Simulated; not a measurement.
Input

```yaml
crystal:
  lattice:
    - [-1.6921425313, 1.3904872887, 1.2398247955]
    - [1.3904872887, -1.6921425313, 1.2398247955]
    - [3.1252761423, 3.1252761423, -1.7923069247]
  atoms:
    - { symbol: Mn, position: [0.9584481413, 0.0415518587, 0.0] }
    - { symbol: Mn, position: [0.7915518587, 0.2084481413, 0.5] }
hamiltonian:
  xc: blyp
  pseudopotentials:
    kind: paw
    paw:
      Mn: "pseudopotentials/Mn.paw"
basis:
  ecutwfc: 420
  fft_grid_basis: typed
kpoints:
  mp_grid: { grid: [18, 18, 9], shift: [0, 0, 0] }
magnetization:
  spin_polarized: false
scf:
  occupations: { method: fermi_dirac, width: 0.1 }
  lower_state_search: "off"
output:
  stress: true
  write_density: true
  write_potential: true
  elf: true
  volumetric_format: npy
```

and its output:

```
Engine: dft, x86_64-unknown-linux-gnu
Pseudopotentials: kind: paw
Pseudopotential: Mn, paw, valence charge 15, recommended cutoff 420 eV (normal) 
Functional definition: BLYP
  parameter beta = 0.0042
  parameter a = 0.04918
  parameter b = 0.132
  parameter c = 0.2533
  parameter d = 0.349
  exchange = b88_x(beta = beta)
  correlation = lyp_c(a = a, b = b, c = c, d = d)
Crystal: 2 atoms, lattice volume = 22.222 Å³
Basis set: ecut = 420 eV, 415 PW (Γ), exchange–correlation on 36×36×64 points (8 copies of the dense FFT grid, shifted against one another)
Bands: 19, of which v1, the nominal top of the filled ones, is band 15 counted from 1 (14 counted from 0)
Symmetry: 4 space group operations
Space group: C2/c (ITA 15), of the structure as read, at distance tolerance 2.8e-5 Å
k-points: 775 of 2916
Non-local potential: Mn, projectors of the file, l = 0: 3, l = 1: 2, l = 2: 3, l = 3: 1
PAW form: soft (Blöchl's): semilocal exchange-correlation on the pseudo side does not see the compensation charge
PAW frozen core: Mn, regenerated for the run's functional, and the local potential with it (the file was generated under x = pbe(κ = 0.804, μ = 0.2195149727645171), c = pbe(β = 0.06672455060314922))
PAW one-centre angular grid: Mn, 590 points (default); XC on 64 Gauss nodes
Initial density: superposition of atomic densities (neutral atoms: chi_scale 0, normalization atom), corrected by the library's trained network
Initial wavefunctions: pseudopotential atomic-orbital guess
Functional: x = b88, c = lyp
SCF iter   1: F=—  HF=-7812.129589 eV  |F-HF|=—  |Δ(HF+E_count)|=         —  Δρ=3.58e-2  dr2=2.15e-1  ethr=1.77e-3  ⟨swp⟩=3.8  Hψ=52130  notcnv=0
SCF iter   2: F=—  HF=-7812.090417 eV  |F-HF|=—  |Δ(HF+E_count)|=   3.92e-2  Δρ=1.28e-2  dr2=3.18e-2  ethr=7.16e-4  ⟨swp⟩=2.1  Hψ=23407  notcnv=0
SCF iter   3: F=—  HF=-7812.083917 eV  |F-HF|=—  |Δ(HF+E_count)|=   6.50e-3  Δρ=2.18e-3  dr2=8.31e-4  ethr=1.06e-4  ⟨swp⟩=2.0  Hψ=20889  notcnv=0
SCF iter   4: F=—  HF=-7812.084007 eV  |F-HF|=—  |Δ(HF+E_count)|=   9.07e-5  Δρ=6.71e-4  dr2=5.38e-5  ethr=2.77e-6  ⟨swp⟩=2.0  Hψ=21138  notcnv=0
SCF iter   5: F=—  HF=-7812.084015 eV  |F-HF|=—  |Δ(HF+E_count)|=   7.62e-6  Δρ=5.20e-5  dr2=4.33e-7  ethr=1.79e-7  ⟨swp⟩=2.0  Hψ=21879  notcnv=0
SCF iter   6: F=-7812.084015 eV  HF=-7812.084015 eV  |F-HF|=1.45e-8  |Δ(HF+E_count)|=   1.85e-8  Δρ=1.28e-5  dr2=2.20e-8  ethr=3.33e-10  ⟨swp⟩=9.0  Hψ=108613  notcnv=0
SCF 1 converged in 6 iterations: F = -7812.084015 eV  dr2 = 2.20e-8
  Residual-converged pass: ⟨swp⟩=1.0  Hψ=17840  notcnv=0  max |occ|·‖R‖ = 7.1e-9 eV (tolerance 1.0e-8 eV)  dr2=2.20e-8  dr2_onsite=3.17e-9  max |Δocc| = 2.0e-10
SCF converged after 6 iterations
Free energy (F): -7812.084015 eV
Harris-Foulkes:  -7812.084015 eV  (|F-HF|=1.45e-8)
Internal energy: -7811.983010 eV  (E = F + TS)
E sigma→0 (E₀):  -7812.033513 eV
Entropy (-TS):   -0.101005 eV (-50.502 meV/atom)
Fermi energy:    19.888522 eV
--- Per-component energies (eV) ---
  E_band       = -320.221073
  E_kinetic    = 616.926655
  E_local      = -3203.565014  (includes V_loc(G=0)·N_el)
  E_nonlocal   = 472.907493
  E_hartree    = 1335.145081
  E_xc         = -227.207511
  E_vxc        = -290.480286  (∫ρ·V_xc dr)
  E_paw        = -2612.927247  (= ΣΔE_a)
  E_vpaw       = -586.290519  (= ΣTr[D̂ρ^β])
  E_aug_tail   = -0.000018  (compensation charges beyond the density's cutoff)
  E_ewald      = -4193.287214
  E_core_change = 0.024765  (= ΣΔE_core)
  E_smearing   = -0.101005  (= −TS)
  E_closure    = -0.000000  (closes the sum)
  Σ components = -7812.084015   (vs F -7812.084015, Δ=0.00e0)
--- Stress (GPa, compression-positive) ---
        0.051233       0.063527       0.004320
        0.063527       0.051233       0.004320
        0.004320       0.004320       0.034355
  P = ⅓ Tr σ = 0.0456 GPa (0.456 kbar)
--- Band table (eV; the first three rows and the last of 775) ---
  k-point 0: bands = ["-59.0725", "-58.9267", "-28.2008", "-27.6082", "-27.6073", "-27.5091", "-27.5088", "-27.4866", "11.9902", "15.6473", "18.9590", "18.9647", "18.9780", "19.4119", "19.4146", "19.8872", "19.8925", "20.8534", "21.4180"]
  k-point 1: bands = ["-59.0682", "-58.9311", "-28.1799", "-27.6052", "-27.6044", "-27.5121", "-27.5118", "-27.5087", "12.1206", "15.6313", "18.9130", "18.9184", "18.9295", "19.3626", "19.3652", "19.9967", "20.0020", "20.4613", "21.4134"]
  k-point 2: bands = ["-59.0556", "-58.9439", "-28.1194", "-27.5966", "-27.5959", "-27.5723", "-27.5207", "-27.5204", "12.5023", "15.5384", "18.7968", "18.8358", "18.8407", "19.2352", "19.2378", "19.6192", "20.2561", "20.2611", "21.3830"]
  k-point 774: bands = ["-58.9174", "-58.9092", "-28.1703", "-28.1464", "-27.6914", "-27.6910", "-27.6621", "-27.6551", "15.7063", "15.9057", "17.2898", "17.4711", "19.8024", "20.3037", "20.3610", "21.1820", "21.6992", "21.7286", "22.5586"]
```

Cost: the BLYP equation of state behind this (2 atoms in its input) took 8.2 s on 2 threads of Intel Xeon Platinum 8488C (Sapphire Rapids). The host was shared, and the program was a development build.
